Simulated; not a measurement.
All numbers below come from an electronic-structure code, DFT PBE, scalar-relativistic, plane waves, PAW. Cutoff 420 eV, Γ-centred meshes of about 0.25 Å⁻¹ or finer for metals and 0.3 Å⁻¹ for insulators (2π included), Gaussian smearing. These runs have no spin polarisation.

These are static total energies at zero pressure.

Two forms of TiCr2 were relaxed alike.

A.

```
Ti Cr
1.0
     2.90183    0.00000    0.00000
     0.00000    2.90183    0.00000
     0.00000    0.00000    9.43259
Ti Cr
2 4
Cartesian
  0.0000 1.4509 8.4269
  1.4509 0.0000 1.0057
  0.0000 1.4509 5.4715
  1.4509 0.0000 3.9611
  0.0000 1.4509 2.6450
  1.4509 0.0000 6.7876
```

B.

```
Ti Cr
1.0
     0.00000    3.43009    3.43009
     3.43009    0.00000    3.43009
     3.43009    3.43009    0.00000
Ti Cr
2 4
Cartesian
  1.7150 1.7150 1.7150
  0.0000 0.0000 0.0000
  2.5726 2.5726 4.2876
  4.2876 2.5726 2.5726
  2.5726 4.2876 2.5726
  4.2876 4.2876 4.2876
```

**Question.** Which form is favoured at zero pressure, and by what margin per atom?

**Answer.** B is lower, by 148 meV/atom. A has space group P4/nmm (No. 129), 13.2 Å³/atom and no gap on its mesh; B has the cubic Laves (C15) type, space group Fd-3m (No. 227), 13.5 Å³/atom and no gap. Counting all near atoms (those within 1.25 times the shortest distance at each site; a plus sign parts nearer from farther groups; a slash parts the counts of unlike sites), A has Ti 13, Cr 13/8+6 and B has Ti 16, Cr 6+6. In A, Ti has 4 Cr at 2.63 Å, 8 Ti at 2.87–2.90 Å and 1 Cr at 2.96 Å; around Cr on its first site lie 8 Cr at 2.44–2.55 Å, 5 Cr at 2.83–2.90 Å and 1 Ti at 2.96 Å; around Cr on its second site lie 4 Cr at 2.44 Å, 4 Ti at 2.63 Å and 5 Cr at 2.83–2.90 Å. In B, Ti has 12 Cr at 2.84 Å and 4 Ti at 2.97 Å; Cr is surrounded by 6 Cr at 2.43 Å and 6 Ti at 2.84 Å. Both come from trial cells of a structure search. The part of the Crystallography Open Database at hand lists TiCr2 in space group No. 194, which no cell shown has.

Trial moments fell under 0.15 μB along the way in P4/nmm and Fd-3m; another start might hold them. Cells relaxed within their symmetry can be saddle points.

Wall times, where recorded: PBE cell relaxation (4 runs, 6 atoms), 22 to 87 s each on one thread; PBE phonon run, 6.1 min on 3 threads. They ran on Arm Neoverse V2. Launch command of the longest: `dft run input.yaml --threads 3 --pin off --max-ram 7680MiB --backend cpu --events-out ev --progress --plain --runs-dir out`. The times give a sense of scale, and aren't a controlled comparison. The hosts were shared with other jobs. The program was a development build.
